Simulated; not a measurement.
## Kick test of a cell of La3YO6

The cell was found from a structure generator's guess, not taken from experiment.

Theory: DFT PBE, scalar-relativistic, plane waves, PAW. Settings: cutoff 420 eV, Γ-centred mesh 6×6×4 on the computed 10-atom cell, Gaussian smearing of 0.02 eV; no spin polarisation.

The cell below (10 atoms, space group P1 (No. 1)) is relaxed within its symmetry.

```
La Y O
1.0
     4.36262   -0.00326    0.01475
     0.11012    4.51950    0.00698
     1.52638    1.12288    9.27438
La Y O
3 1 6
Cartesian
  2.0749 4.6447 5.7061
  2.1550 3.2914 0.8136
  4.1570 0.8974 2.8320
  4.1118 2.1709 7.4066
  3.9167 4.4155 7.6877
  2.0896 4.6945 3.3431
  2.5346 1.0121 0.3511
  4.1392 1.0468 5.1544
  1.9164 2.3297 6.7279
  4.3185 3.1296 1.8283
```

For the test it was strained at random (σ = 1.5 % a component), the atoms were moved at random (σ = 0.10 Å), and all was relaxed again on a coarse 4×4×2 mesh (in the run’s order of axes) with 0.10 eV smearing, with no symmetry imposed.

Q: What happens?

A: It returns, within 1 meV/atom of the unmoved cell on that mesh and with the same symmetry when read at 0.1 Å. No instability shows in this cell; modes of other wave vectors, which need another repeat, aren't tested.

Wall time of the runs with 10 atoms in the input, where recorded: PBE single point, 9.3 s; PBE cell relaxation (2 runs), 1.9 to 5.8 min each. They ran on 4 threads of Intel Xeon at 2.5 GHz (Skylake/Cascade Lake). The times give a sense of scale, and aren't a controlled comparison. The hosts were shared, and the program was a development build.
